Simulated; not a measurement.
Two states of EuHI

```
Eu H I
1.0
     8.47165    0.00000    0.00000
     0.00000    4.23582    0.00000
     0.00000    0.00000    9.30300
Eu H I
4 4 4
Direct
  0.00000 0.50000 0.16000
  0.50000 0.50000 0.16000
  0.25000 0.00000 0.84000
  0.75000 0.00000 0.84000
  0.00000 0.00000 0.00000
  0.50000 0.00000 0.00000
  0.25000 0.50000 0.00000
  0.75000 0.50000 0.00000
  0.00000 0.50000 0.67500
  0.50000 0.50000 0.67500
  0.25000 0.00000 0.32500
  0.75000 0.00000 0.32500
```

Single point with PBE, with U = 3.63 eV and J = 0.58 eV on Eu f (all-electron-ortho-atomic projectors). Cutoff 420 eV, PAW datasets, 3×6×3 Γ-centred k mesh, fermi-dirac filling (width 0.1489 eV).

State A: Eu1 up, Eu2 up, Eu3 up, Eu4 up (collinear spin). State B: Eu1 up, Eu2 down, Eu3 up, Eu4 down (collinear spin).

**Question.** Which state is lower, and how do they differ?

**Answer.** They are level within 1 meV an atom.

| state | free energy (meV/atom) | largest moment in a small sphere (μB) | net moment (μB/cell) | gap on mesh (eV) | pressure (GPa) | largest force (eV/Å) |
| --- | --- | --- | --- | --- | --- | --- |
| A | 0.0 | 6.76 | 28.00 | 1.67 | -1.2 | 0.63 |
| B | 0.5 | 6.77 | 0.00 | 1.92 | -1.2 | 0.62 |

Origin: a known structure type with other elements, at an estimated volume, so it need not be a known compound. Caveats: no spin-orbit coupling, which can shift this gap by tenths of an eV; an odd or shifted mesh can miss the band edges, so this level's true gap may be smaller.

Of two timed runs behind this (inputs of 12 atoms), the shorter needed 2.4 min of wall time and the longer 3 min, on 2 threads (processor not recorded). The program was a development build.
